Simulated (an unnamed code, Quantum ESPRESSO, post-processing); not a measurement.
# Thickness dependence of honeycomb SiC, part 5 of 7

What does each added layer of honeycomb SiC bring in screening, and what does it do to the gap?

Quantum ESPRESSO 7.5; plane-wave DFT, PBE, GBRV ultrasoft pseudopotentials; geometry by the unnamed code with PAW datasets.

So far. Step 7 (Bands along a path, 1 layer: no field): Along this path the valence top lies at K and the conduction bottom at M. Step 13 (Potential by pp.x, 2 layers): The slope in the vacuum is 0.100 eV/Å for an applied 0.10 V/Å, as it should be.

## Step 14: Band structure, 2 layers: no field

The input, n2.f0.bands.in:

```
&control
  prefix = 'n2.f0.bands'
  outdir = './out'
  pseudo_dir = './pseudo'
  calculation = 'bands'
  tefield = .true.
  dipfield = .true.
/
&system
  ibrav = 0
  nat = 4
  ntyp = 2
  ecutwfc = 40
  ecutrho = 200
  occupations = 'smearing'
  smearing = 'fd'
  degauss = 0.004
  edir = 3
  emaxpos = 0.97
  eopreg = 0.04
  eamp = 0.0
  nbnd = 12
/
&electrons
  conv_thr = 1e-07
  mixing_beta = 0.4
  electron_maxstep = 120
  mixing_mode = 'local-TF'
/
ATOMIC_SPECIES
  C   12.0110  c_pbe_v1.2.uspp.F.UPF
  Si  28.0850  si_pbe_v1.uspp.F.UPF
CELL_PARAMETERS angstrom
  3.14473753454943 0.00000000000000 -0.00000000000000
  -1.57236876727471 2.72342259315425 0.00000000000000
  -0.00000000000000 0.00000000000000 20.30000000000000
ATOMIC_POSITIONS crystal
  C   0.666666666667 0.333333333333 0.442475459706
  Si  0.333333333333 0.666666666667 0.450281426661
  C   0.333333333333 0.666666666667 0.557523841181
  Si  0.666666666667 0.333333333333 0.549719272453
K_POINTS crystal_b
4
  0.0000000000 0.0000000000 0.0000000000 12
  0.5000000000 0.0000000000 0.0000000000 12
  0.3333333333 0.3333333333 0.0000000000 12
  0.0000000000 0.0000000000 0.0000000000 1
```

Launch:

```
$ cp -r out/n2.f0.save out/n2.f0.bands.save
$ cp out/n2.f0.xml out/n2.f0.bands.xml
$ OMP_NUM_THREADS=1 mpirun -n 2 pw.x -nk 2 -in n2.f0.bands.in > n2.f0.bands.out
```

The log of the run:

```text
[banner, memory and clock lines left out]
Program PWSCF v.7.5 starts

          URL

     Presently no symmetry can be used with electric field

     Atomic positions and unit cell read from directory:
     ./out/n2.f0.bands.save/

     G-vector sticks info

     bravais-lattice index     =            0
     lattice parameter (alat)  =       5.9427  a.u.
     unit-cell volume          =    1173.2541 (a.u.)^3
     number of atoms/cell      =            4
     number of atomic types    =            2
     number of electrons       =        16.00
     number of Kohn-Sham states=           12
     kinetic-energy cutoff     =      40.0000  Ry
     charge density cutoff     =     200.0000  Ry
     Exchange-correlation= SLA  PW   PBE  PBE
                           (   1   4   3   4   0   0   0)

     celldm(1)=   5.942693  celldm(2)=   0.000000  celldm(3)=   0.000000
     celldm(4)=   0.000000  celldm(5)=   0.000000  celldm(6)=   0.000000

     crystal axes: (cart. coord. in units of alat)
               a(1) = (   1.000000   0.000000  -0.000000 )
               a(2) = (  -0.500000   0.866025   0.000000 )
               a(3) = (  -0.000000   0.000000   6.455229 )

     reciprocal axes: (cart. coord. in units 2 pi/alat)
               b(1) = (  1.000000  0.577350  0.000000 )
               b(2) = ( -0.000000  1.154701 -0.000000 )
               b(3) = (  0.000000  0.000000  0.154913 )

     PseudoPot. # 1 for C  read from file:
     ./pseudo/c_pbe_v1.2.uspp.F.UPF
     Pseudo is Ultrasoft + core correction, Zval =  4.0
     Generated by new atomic code, or converted to UPF format
     Using radial grid of  721 points,  4 beta functions with:
                l(1) =   0
                l(2) =   0
                l(3) =   1
                l(4) =   1
     Q(r) pseudized with  8 coefficients,  rinner =    1.100   1.100   1.100

     PseudoPot. # 2 for Si read from file:
     ./pseudo/si_pbe_v1.uspp.F.UPF
     Pseudo is Ultrasoft + core correction, Zval =  4.0
     Generated by new atomic code, or converted to UPF format
     Using radial grid of  899 points,  6 beta functions with:
                l(1) =   0
                l(2) =   0
                l(3) =   1
                l(4) =   1
                l(5) =   2
                l(6) =   2
     Q(r) pseudized with  8 coefficients,  rinner =    0.900   0.900   0.900
                                                       0.900   0.900

     atomic species   valence    mass     pseudopotential
     C                 4.00    12.01100     C ( 1.00)
     Si                4.00    28.08500     Si( 1.00)

     No symmetry found

   Cartesian axes

     site n.     atom                  positions (alat units)
         1        C      tau(   1) = (   0.5000000   0.2886751   2.8562803  )
         2        Si     tau(   2) = (  -0.0000000   0.5773503   2.9066696  )
         3        C      tau(   3) = (  -0.0000000   0.5773503   3.5989439  )
         4        Si     tau(   4) = (   0.5000000   0.2886751   3.5485636  )

     number of k points=    37  Fermi-Dirac smearing, width (Ry)=  0.0040
                       cart. coord. in units 2pi/alat
        k(    1) = (   0.0000000   0.0000000   0.0000000), wk =   0.0540541
        k(    2) = (   0.0416667   0.0240563   0.0000000), wk =   0.0540541
        k(    3) = (   0.0833333   0.0481125   0.0000000), wk =   0.0540541
        k(    4) = (   0.1250000   0.0721688   0.0000000), wk =   0.0540541
        k(    5) = (   0.1666667   0.0962250   0.0000000), wk =   0.0540541
        k(    6) = (   0.2083333   0.1202813   0.0000000), wk =   0.0540541
        k(    7) = (   0.2500000   0.1443376   0.0000000), wk =   0.0540541
        k(    8) = (   0.2916667   0.1683938   0.0000000), wk =   0.0540541
        k(    9) = (   0.3333333   0.1924501   0.0000000), wk =   0.0540541
        k(   10) = (   0.3750000   0.2165064   0.0000000), wk =   0.0540541
        k(   11) = (   0.4166667   0.2405626   0.0000000), wk =   0.0540541
        k(   12) = (   0.4583333   0.2646189   0.0000000), wk =   0.0540541
        k(   13) = (   0.5000000   0.2886751   0.0000000), wk =   0.0540541
        k(   14) = (   0.4861111   0.3127314   0.0000000), wk =   0.0540541
        k(   15) = (   0.4722222   0.3367877   0.0000000), wk =   0.0540541
        k(   16) = (   0.4583333   0.3608439   0.0000000), wk =   0.0540541
        k(   17) = (   0.4444444   0.3849002   0.0000000), wk =   0.0540541
        k(   18) = (   0.4305556   0.4089564   0.0000000), wk =   0.0540541
        k(   19) = (   0.4166667   0.4330127   0.0000000), wk =   0.0540541
        k(   20) = (   0.4027778   0.4570690   0.0000000), wk =   0.0540541
        k(   21) = (   0.3888889   0.4811252   0.0000000), wk =   0.0540541
        k(   22) = (   0.3750000   0.5051815   0.0000000), wk =   0.0540541
        k(   23) = (   0.3611111   0.5292377   0.0000000), wk =   0.0540541
        k(   24) = (   0.3472222   0.5532940   0.0000000), wk =   0.0540541
        k(   25) = (   0.3333333   0.5773503   0.0000000), wk =   0.0540541
        k(   26) = (   0.3055556   0.5292377   0.0000000), wk =   0.0540541
        k(   27) = (   0.2777778   0.4811252   0.0000000), wk =   0.0540541
        k(   28) = (   0.2500000   0.4330127   0.0000000), wk =   0.0540541
        k(   29) = (   0.2222222   0.3849002   0.0000000), wk =   0.0540541
        k(   30) = (   0.1944444   0.3367877   0.0000000), wk =   0.0540541
        k(   31) = (   0.1666667   0.2886751   0.0000000), wk =   0.0540541
        k(   32) = (   0.1388889   0.2405626   0.0000000), wk =   0.0540541
        k(   33) = (   0.1111111   0.1924501   0.0000000), wk =   0.0540541
        k(   34) = (   0.0833333   0.1443376   0.0000000), wk =   0.0540541
        k(   35) = (   0.0555556   0.0962250   0.0000000), wk =   0.0540541
        k(   36) = (   0.0277778   0.0481125   0.0000000), wk =   0.0540541
        k(   37) = (   0.0000000   0.0000000   0.0000000), wk =   0.0540541

     Dense  grid:    56147 G-vectors     FFT dimensions: (  27,  27, 180)

     Smooth grid:    39941 G-vectors     FFT dimensions: (  24,  24, 160)

     The potential is recalculated from file :
     ./out/n2.f0.bands.save/charge-density

     negative rho (up, down):  6.826E-04 0.000E+00

     Adding external electric field

     Computed dipole along edir(3) :
        Dipole                0.0000 Ry au,          0.0000 Debye
        Dipole field          0.0000 Ry au,

        Potential amp.       -0.0000 Ry
        Total length         36.8270 bohr

     Starting wfcs are   16 randomized atomic wfcs

     Band Structure Calculation
     Davidson diagonalization with overlap

     ethr =  6.25E-10,  avg # of iterations = 47.3

     End of band structure calculation

          k = 0.0000 0.0000 0.0000 (  4931 PWs)   bands (ev):

   -17.4577 -14.3614  -7.4139  -4.1154  -4.1154  -2.9003  -2.9003  -2.8957
     2.4270   2.4514   3.3237   3.3966

          k = 0.0417 0.0241 0.0000 (  4939 PWs)   bands (ev):

   -17.4290 -14.3358  -7.3866  -4.3388  -4.1626  -3.0136  -2.9212  -2.7922
     2.4891   2.4926   3.3614   3.4454

          k = 0.0833 0.0481 0.0000 (  4945 PWs)   bands (ev):

   -17.3430 -14.2592  -7.3048  -4.8677  -4.2939  -3.3326  -2.9842  -2.5975
     2.5906   2.6283   3.4543   3.5241

          k = 0.1250 0.0722 0.0000 (  4953 PWs)   bands (ev):

   -17.2003 -14.1330  -7.1697  -5.5485  -4.4855  -3.8091  -3.0876  -2.4078
     2.6225   2.7775   3.3327   3.6618

          k = 0.1667 0.0962 0.0000 (  4973 PWs)   bands (ev):

   -17.0019 -13.9597  -6.9838  -6.3061  -4.7104  -4.3910  -3.2234  -2.2411
     2.4142   2.9144   3.2351   3.8892

          k = 0.2083 0.1203 0.0000 (  4974 PWs)   bands (ev):

   -16.7494 -13.7434  -7.1059  -6.7410  -5.0339  -4.9457  -3.3792  -2.1043
     2.0891   2.7964   3.3439   4.1404

          k = 0.2500 0.1443 0.0000 (  5004 PWs)   bands (ev):

   -16.4454 -13.4916  -7.8938  -6.4776  -5.6933  -5.1741  -3.5411  -2.0121
     1.7529   2.4879   3.4928   4.3309

          k = 0.2917 0.1684 0.0000 (  5010 PWs)   bands (ev):

   -16.0937 -13.2178  -8.6528  -6.4984  -6.0297  -5.3829  -3.6967  -1.9877
     1.3967   2.2175   3.4744   4.5635

          k = 0.3333 0.1925 0.0000 (  5002 PWs)   bands (ev):

   -15.7009 -12.9485  -9.3410  -7.1215  -5.7147  -5.5631  -3.8359  -2.0543
     1.0007   2.1213   3.3349   4.9260

          k = 0.3750 0.2165 0.0000 (  5000 PWs)   bands (ev):

   -15.2789 -12.7366  -9.8964  -7.7548  -5.7086  -5.3316  -3.9511  -2.2206
     0.6218   2.2037   3.1813   5.1276

          k = 0.4167 0.2406 0.0000 (  5014 PWs)   bands (ev):

   -14.8530 -12.6655 -10.2283  -8.3277  -5.8151  -4.9463  -4.0369  -2.4651
     0.3255   2.4107   3.0546   4.8140

          k = 0.4583 0.2646 0.0000 (  5028 PWs)   bands (ev):

   -14.4849 -12.7607 -10.3030  -8.7746  -5.8801  -4.6217  -4.0898  -2.7167
     0.1432   2.6658   2.9608   4.4366

          k = 0.5000 0.2887 0.0000 (  5016 PWs)   bands (ev):

   -14.3202 -12.8480 -10.2775  -8.9610  -5.9019  -4.4815  -4.1076  -2.8352
     0.0824   2.8486   2.8725   4.2652

          k = 0.4861 0.3127 0.0000 (  5014 PWs)   bands (ev):

   -14.3115 -12.8453 -10.2680  -8.9554  -5.9669  -4.4767  -4.1493  -2.8197
     0.1405   2.8676   2.9213   4.2761

          k = 0.4722 0.3368 0.0000 (  5032 PWs)   bands (ev):

   -14.2853 -12.8376 -10.2394  -8.9390  -6.1493  -4.4731  -4.2584  -2.7812
     0.3083   2.9258   3.0584   4.3123

          k = 0.4583 0.3608 0.0000 (  5026 PWs)   bands (ev):

   -14.2417 -12.8258 -10.1919  -8.9126  -6.4193  -4.5587  -4.3331  -2.7367
     0.5678   3.0268   3.2556   4.3861

          k = 0.4444 0.3849 0.0000 (  5022 PWs)   bands (ev):

   -14.1811 -12.8119 -10.1256  -8.8777  -6.7444  -4.7882  -4.3005  -2.7007
     0.8918   3.1761   3.4657   4.5230

          k = 0.4306 0.4090 0.0000 (  5030 PWs)   bands (ev):

   -14.1038 -12.7986 -10.0406  -8.8369  -7.0968  -5.0732  -4.2302  -2.6816
     1.2484   3.3787   3.6333   4.7540

          k = 0.4167 0.4330 0.0000 (  5056 PWs)   bands (ev):

   -14.0103 -12.7898  -9.9372  -8.7942  -7.4548  -5.3787  -4.1388  -2.6837
     1.6066   3.6280   3.7301   4.9351

          k = 0.4028 0.4571 0.0000 (  5056 PWs)   bands (ev):

   -13.9011 -12.7905  -9.8155  -8.7553  -7.8008  -5.6839  -4.0297  -2.7098
     1.9435   3.7634   3.8561   4.7097

          k = 0.3889 0.4811 0.0000 (  5064 PWs)   bands (ev):

   -13.7774 -12.8071  -9.6761  -8.7288  -8.1197  -5.9701  -3.9043  -2.7621
     2.2501   3.7476   3.8661   4.8189

          k = 0.3750 0.5052 0.0000 (  5044 PWs)   bands (ev):

   -13.6402 -12.8469  -9.5194  -8.7265  -8.3982  -6.2176  -3.7638  -2.8429
     2.5296   3.6906   3.6969   5.2032

          k = 0.3611 0.5292 0.0000 (  5058 PWs)   bands (ev):

   -13.4914 -12.9172  -9.3461  -8.7613  -8.6245  -6.4070  -3.6093  -2.9536
     2.7910   3.5146   3.5964   5.6565

          k = 0.3472 0.5533 0.0000 (  5084 PWs)   bands (ev):

   -13.3334 -13.0239  -9.1579  -8.8428  -8.7884  -6.5230  -3.4421  -3.0944
     3.0422   3.3677   3.4688   6.0513

          k = 0.3333 0.5774 0.0000 (  5082 PWs)   bands (ev):

   -13.1697 -13.1696  -8.9703  -8.9703  -8.8701  -6.5606  -3.2640  -3.2639
     3.2428   3.3127   3.3129   6.2119

          k = 0.3056 0.5292 0.0000 (  5058 PWs)   bands (ev):

   -13.5692 -12.8465  -9.3018  -8.9058  -8.4845  -6.4353  -3.6762  -2.8836
     2.9454   3.1690   3.8053   5.9340

          k = 0.2778 0.4811 0.0000 (  5040 PWs)   bands (ev):

   -14.0695 -12.5904  -9.5839  -8.6903  -7.9767  -6.1310  -4.1549  -2.4939
     2.5658   3.1738   4.3313   5.5932

          k = 0.2500 0.4330 0.0000 (  5042 PWs)   bands (ev):

   -14.6116 -12.5030  -9.6407  -8.3107  -7.4267  -5.7264  -4.6594  -2.1362
     2.2547   3.1647   4.8630   5.3665

          k = 0.2222 0.3849 0.0000 (  5018 PWs)   bands (ev):

   -15.1508 -12.6323  -9.3892  -7.8119  -6.8543  -5.2682  -5.1513  -1.8689
     2.0920   3.0762   5.0134   5.0423

          k = 0.1944 0.3368 0.0000 (  5014 PWs)   bands (ev):

   -15.6587 -12.9072  -8.8863  -7.2275  -6.3157  -5.5667  -4.7897  -1.7462
     2.1322   2.9433   4.6011   4.6688

          k = 0.1667 0.2887 0.0000 (  5008 PWs)   bands (ev):

   -16.1180 -13.2324  -8.2242  -6.5872  -6.2214  -5.4976  -4.3202  -1.7754
     2.3538   2.8402   4.1319   4.3876

          k = 0.1389 0.2406 0.0000 (  4992 PWs)   bands (ev):

   -16.5180 -13.5499  -7.4656  -6.5388  -5.9224  -4.9855  -3.8881  -1.9115
     2.6372   2.8182   3.7053   4.2161

          k = 0.1111 0.1925 0.0000 (  4974 PWs)   bands (ev):

   -16.8518 -13.8303  -6.8427  -6.6536  -5.2870  -4.4516  -3.5198  -2.1007
     2.8132   2.8708   3.3884   4.0767

          k = 0.0833 0.1443 0.0000 (  4966 PWs)   bands (ev):

   -17.1150 -14.0582  -7.0891  -5.8291  -4.7544  -3.9257  -3.2347  -2.3105
     2.8076   2.8204   3.3675   3.7839

          k = 0.0556 0.0962 0.0000 (  4960 PWs)   bands (ev):

   -17.3049 -14.2254  -7.2686  -5.0471  -4.3855  -3.4266  -3.0410  -2.5329
     2.6432   2.6789   3.4995   3.6281

          k = 0.0278 0.0481 0.0000 (  4948 PWs)   bands (ev):

   -17.4194 -14.3272  -7.3775  -4.4040  -4.1804  -3.0456  -2.9337  -2.7630
     2.5034   2.5105   3.3737   3.4618

          k = 0.0000 0.0000 0.0000 (  4931 PWs)   bands (ev):

   -17.4577 -14.3614  -7.4139  -4.1154  -4.1154  -2.9003  -2.9003  -2.8957
     2.4270   2.4514   3.3237   3.3966

     XML data file, pseudopotentials, collected wavefunctions

```

Numbers from this step:

```
dipole along the normal              : 0 e·Å
valence top, on the run's zero       : -1.746 eV
conduction bottom, on the run's zero : 0.08244 eV
gap by band count                    : 1.829 eV
```

Band numbers count within the set of bands kept for display. Electronic bands along the path, in eV, zero at the highest filled level of the SCF mesh; v1 is the highest filled band, c1 the lowest empty one:

```tsv
point	v4	v3	v2	v1	c1	c2	c3	c4
Γ	-2.34	-1.12	-1.12	-1.12	4.20	4.23	5.10	5.17
halfway	-3.92	-3.40	-1.77	-0.24	3.53	4.26	5.27	6.11
M	-4.13	-2.71	-2.33	-1.06	1.86	4.62	4.65	6.04
halfway	-5.68	-3.60	-2.36	-0.91	3.38	5.40	5.51	6.71
K	-7.09	-4.79	-1.49	-1.49	5.02	5.09	5.09	7.99
halfway	-4.45	-3.72	-2.54	0.00	4.13	4.62	5.91	6.16
Γ	-2.34	-1.12	-1.12	-1.12	4.20	4.23	5.10	5.17
```

The electronic bands as a text plot (rows in eV, shown from -8.0 to 5.2 only):

```
    4.9 |+++ +++++    +++++++++++++     ++++++++++++    ++++  +++
    4.4 |+++++++++++     +++++        ++    ++      +++++++++++++
    3.8 |        +  +++++           ++        ++++++
    3.3 |         ++++            ++
    2.7 |             ++         +
    2.2 |               +++++ +++
    1.6 |                    +
    1.1 |
    0.5 |
    0.0 |         ******                        ********
   -0.6 |   ******      ***                 ****        ******
   -1.1 |******            ************** **                *****
   -1.7 |   *  *******                 *****            ******
   -2.2 |*** **       **********  *****     **        **  **  ***
   -2.8 | *******          *******            **  ****  ********
   -3.3 |   *    ***    ***       *             **    ****  **
   -3.9 |    **   ************     **         **  ****    **
   -4.4 |      **   **        ***    ***  ****    ******
   -5.0 |      *******           *      **      **  ******
   -5.5 |******  *    **          **          **  **  **  *******
   -6.1 |         **    *           *       **  **
   -6.6 |                **          ***  **  **    **
   -7.1 |           **     *******************    **
   -7.7 |             **             ***  ********
         Γ                   M           K                      Γ
```

Along this path the valence top lies between K and Γ and the conduction bottom at M.

## Step 15: Polarisability from the dipole between 0 and 0.1 V/A, 2 layers

Read from the output:

| Quantity | Value |
| --- | --- |
| change of slope in the vacuum | 0.09999 eV/Å |
| polarisability a cell | 3.178 Å³ |
| sheet polarisability 4πα/A | 4.663 Å |

Change of the potential energy, second field less first against z:

```tsv
z (Å)	change of the potential energy, second field less first (eV)
0	-0.390
1	-0.681
2	-0.581
3	-0.481
4	-0.381
5	-0.281
6	-0.182
7	-0.0886
8	-0.0228
9	-0.00859
10	-0.00123
11	0.00620
12	0.0146
13	0.0647
14	0.154
15	0.253
16	0.353
17	0.453
18	0.553
19	0.653
20	0.158
```

(Continued in part 6 of 7.)

[Logs are printed without paths, hosts, clocks, repeated set-up lines and the standing remarks that a program may print on its own settings, such as how far it seeks lower states.]

[Hosts, paths, dates, database ids (printed as entryN), source tags and the programs' standing remarks are cut or masked in the printed files.]

[Maps of the electrostatic potential energy from the unnamed code leave out the sawtooth potential of an applied field or a dipole correction, so their vacuum need not be flat; planar profiles and work functions include it.]
